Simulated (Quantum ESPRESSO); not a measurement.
# PrTe: single point with PBE+U

The system is PrTe.

```xyz
2
Lattice="3.7869 0.0000 0.0000 0.0000 3.7869 0.0000 0.0000 0.0000 3.7869" Properties=species:S:1:pos:R:3 pbc="T T T"
Pr    0.0000    0.0000    0.0000
Te    1.8934    1.8934    1.8934
```

The cell comes from a database or a generator and needn't be the stable form of this composition.

```
Program                  : Quantum ESPRESSO 7.5
Task                     : single point
Functional               : PBE
Potentials or basis      : JTH 2.0 PBE
Cutoff                   : 680 eV
Density cutoff           : 4082 eV
k mesh                   : 4 × 4 × 4
Occupations              : gaussian, width 0.05 eV
Spin                     : collinear spin, ferromagnetic start
Starting moments         : [2.0, 0.0] μB
Fixed moment             : 2 μB
Hubbard terms            : Pr f U = 6 eV
Hubbard projectors       : ortho-atomic
Double                   : 5
Magnetic state asked for : fm
Moments locked           : total
Start of the occupations : atomic
Formal shell electrons   : 1 f2
Mixing beta              : 0.3
SCF threshold            : 8e-08 Ry
Most SCF iterations      : 100
Mixing ndim              : 12
```

```json
{"Pressure": "9.8 GPa", "Net moment": "2.00 μB per cell", "Absolute moment": "2.51 μB per cell", "Site moments": "Pr +2.25; Te -0.14 μB", "Valence electrons inside the program's atomic spheres": "Pr 10.93; Te 4.78"}
```

Eigenvalues of the final occupation matrices:
| site | spin | trace | eigenvalues |
| --- | --- | --- | --- |
| Pr 1 4f | 1 | 2.49 | 0.00 0.00 0.00 0.01 0.82 0.82 0.82 |
| Pr 1 4f | 2 | 0.03 | 0.00 0.00 0.00 0.00 0.00 0.00 0.01 |

It took 52 s on 1 thread of Arm Neoverse V2, with other jobs on the host, peak memory 0.38 GiB.

Caveat: the k mesh is coarse (spacing up to 0.41 Å⁻¹), so the values aren't converged; the magnetic or orbital state may not be the lowest; spin-orbit coupling is left out, which moves the levels of the heavy elements; the total moment is fixed, so each spin has its own Fermi level. The state reached can hang on the start; a lower one may exist.
